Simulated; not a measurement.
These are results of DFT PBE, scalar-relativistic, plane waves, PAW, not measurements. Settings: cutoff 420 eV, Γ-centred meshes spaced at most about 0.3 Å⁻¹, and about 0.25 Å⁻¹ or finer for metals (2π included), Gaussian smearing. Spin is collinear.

Each guess is relaxed in cell and atoms at zero pressure, on a coarse mesh first where it starts far from rest and then on a converged one. The steps can't lower the symmetry of the start, but it can rise. Energies are static (0 K, no zero-point motion).

Two unrelaxed guesses for ScTiTe₃:

A.

```cif
data_structure
_symmetry_space_group_name_H-M 'Pm-3m'
_symmetry_Int_Tables_number 221
_cell_length_a 4.7977
_cell_length_b 4.7977
_cell_length_c 4.7977
_cell_angle_alpha 90.000
_cell_angle_beta 90.000
_cell_angle_gamma 90.000
_cell_volume 110.44
loop_
_atom_site_label
_atom_site_type_symbol
_atom_site_symmetry_multiplicity
_atom_site_Wyckoff_symbol
_atom_site_fract_x
_atom_site_fract_y
_atom_site_fract_z
_atom_site_occupancy
Sc1 Sc 1 a 0.00000 0.00000 0.00000 1
Ti1 Ti 1 b 0.50000 0.50000 0.50000 1
Te1 Te 3 c 0.50000 0.50000 0.00000 1
```

B.

```cif
data_structure
_symmetry_space_group_name_H-M 'R-3m:H'
_symmetry_Int_Tables_number 166
_cell_length_a 6.2246
_cell_length_b 6.2246
_cell_length_c 12.6109
_cell_angle_alpha 90.000
_cell_angle_beta 90.000
_cell_angle_gamma 120.000
_cell_volume 423.16
loop_
_atom_site_label
_atom_site_type_symbol
_atom_site_symmetry_multiplicity
_atom_site_Wyckoff_symbol
_atom_site_fract_x
_atom_site_fract_y
_atom_site_fract_z
_atom_site_occupancy
Sc1 Sc 3 a 0.00000 0.00000 0.00000 1
Ti1 Ti 3 b 0.33333 0.66667 0.16667 1
Te1 Te 9 d 0.16667 0.33333 0.83333 1
```

Problem. Which guess leads to the lower structure, and by how much?

Solution. A ends lower, by 160 meV/atom. A: Pm-3m at 22.1 Å³/atom → Pm-3m (cubic perovskite type) at 30.3 Å³/atom; B: R-3m at 28.2 Å³/atom → R-3m at 32.7 Å³/atom. Counting Te atoms around Sc and Ti (those within 1.25 times the shortest such distance or 1.15 times the sum of covalent radii, 1.27 where that leaves under three; the shortest distance is added where it exceeds 1.18 times the sum of covalent radii), the end of A has Sc 12 from 3.8 Å, Ti 6 and the end of B has Sc 6, Ti 6. End of A. Conventional cell: a = 5.333 Å. Sc is surrounded by 12 Te at 3.77 Å; Ti is surrounded by 6 Te at 2.67 Å; around Te lie 2 Ti at 2.67 Å, 4 Sc at 3.77 Å and 8 Te at 3.77 Å. End of B. Conventional cell: a = 6.862 Å, c = 12.031 Å. Around Sc lie 6 Te at 2.82 Å; around Ti lie 6 Te at 3.43 Å; around Te lie 2 Sc at 2.82 Å, 2 Ti at 3.43 Å and 4 Te at 3.43 Å.

Ends held by symmetry can be saddle points. Neither end is the lowest form computed: that has space group R-3 (No. 148) and lies 0.79 eV/atom below the better end. Spin–orbit coupling, which can matter for Te, is left out. The magnetic state reached may not be the lowest. Some types were kept out of the candidates beforehand, so the set may lack a known form.
